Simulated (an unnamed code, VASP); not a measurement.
# CsH in VASP and in the unnamed code

File POSCAR:

```
CsH
1.0
    0.0000000000      3.1892664561      3.2463543257
    3.1892664561      0.0000000000      3.2463543257
    3.1892664561      3.1892664561      0.0000000000
Cs H
1 1
Direct
    0.0000000000      0.0000000000      0.0000000000
    0.5000000000      0.5000000000      0.5000000000
```

The input INCAR.step1:

```
ALGO     = Normal         # electronic algorithm
EDIFF    = 1E-4           # SCF threshold, eV
ENCUT    = 520            # plane-wave cutoff, eV
GGA      = PE             # functional
ISMEAR   = 0              # smearing method
LASPH    = True           # aspherical terms in the spheres
LCHARG   = False          # write CHGCAR
LREAL    = False          # projectors in reciprocal space
LWAVE    = True           # write WAVECAR
NBANDS   = 12             # bands
NELM     = 100            # most SCF steps
PREC     = Accurate       # precision mode
SIGMA    = 0.01           # smearing width, eV
```

The input INCAR.step2:

```
ALGO     = Normal         # electronic algorithm
EDIFF    = 1E-7           # SCF threshold, eV
ENCUT    = 520            # plane-wave cutoff, eV
ISIF     = 2              # what is computed and relaxed
ISMEAR   = 0              # smearing method
ISTART   = 1            
LASPH    = True           # aspherical terms in the spheres
LCHARG   = True           # write CHGCAR
LELF     = True           # ELF
LMIXTAU  = True         
LREAL    = False          # projectors in reciprocal space
LVHAR    = True         
LWAVE    = False          # write WAVECAR
METAGGA  = R2SCAN         # meta-GGA
NBANDS   = 12             # bands
NELM     = 100            # most SCF steps
PREC     = Accurate       # precision mode
SIGMA    = 0.01           # smearing width, eV
```

KPOINTS

```
k-points
0
Gamma
  8 8 8
```

Input for the unnamed code:

```yaml
crystal:
  lattice:
    - [0.0, 3.1892664561, 3.2463543257]
    - [3.1892664561, 0.0, 3.2463543257]
    - [3.1892664561, 3.1892664561, 0.0]
  atoms:
    - { symbol: Cs, position: [0.0, 0.0, 0.0] }
    - { symbol: H, position: [0.5, 0.5, 0.5] }
kpoints:
  mp_grid: { grid: [8, 8, 8] }
  band_path:
    path:
      - [0.0, 0.0, 0.0]
      - [0.5, 0.0, 0.5]
      - [0.625, 0.25, 0.625]
      - [0.375, 0.375, 0.75]
      - [0.5, 0.5, 0.5]
      - [0.5, 0.25, 0.75]
      - [0.0, 0.0, 0.5]
    npoints: 1
hamiltonian:
  xc: r2scan
scf:
  occupations: { method: fixed }
  n_extra_bands: 4
output:
  forces: true
  stress: true
  eigenvalues: true
```

Change from the starting cell: uniaxial_z strain +1.8%.

Alike in both runs: task single point; functional r2SCAN; k mesh 8 × 8 × 8; no spin polarisation.

|  | VASP | unnamed code |
| --- | --- | --- |
| version | VASP 6.6.1 | unnamed code |
| potentials or method | VASP PAW PBE potentials, release 64 (Cs_sv, H) | plane waves, PAW |
| plane-wave cutoff (eV) | 520 | 500 |
| occupations | gaussian, width 0.01 eV | fixed |
| valence electrons in the cell | 10 | 10 |

VASP gave:

```
gap on the k mesh at the Fermi level (eV)       : 2.68
pressure (GPa)                                  : -0.1
largest component of the traceless stress (GPa) : 0.24
```

Task: Which values does the unnamed code return?

Result: gap on the k mesh at the Fermi level (eV): 2.70; pressure (GPa): -0.2; largest component of the traceless stress (GPa): 0.24.

Caveats: the PAW data sets were made with another functional, which shifts forces and pressure a little (VASP); spin-orbit coupling is left out, which moves the levels of the heavy elements. A k mesh can miss the band edges.

Cost of the runs:

- unnamed code: 2.3 s of wall time on 4 threads of an Arm Neoverse V1, started by `dft run input.yaml --threads 4 --pin off --max-ram 3686MiB --backend cpu --events-out ev --progress --plain --runs-dir out`.

Each time is that of a single run on a host shared with other jobs, which can slow it. A time includes anything else that the run computed. The unnamed code was a development build.
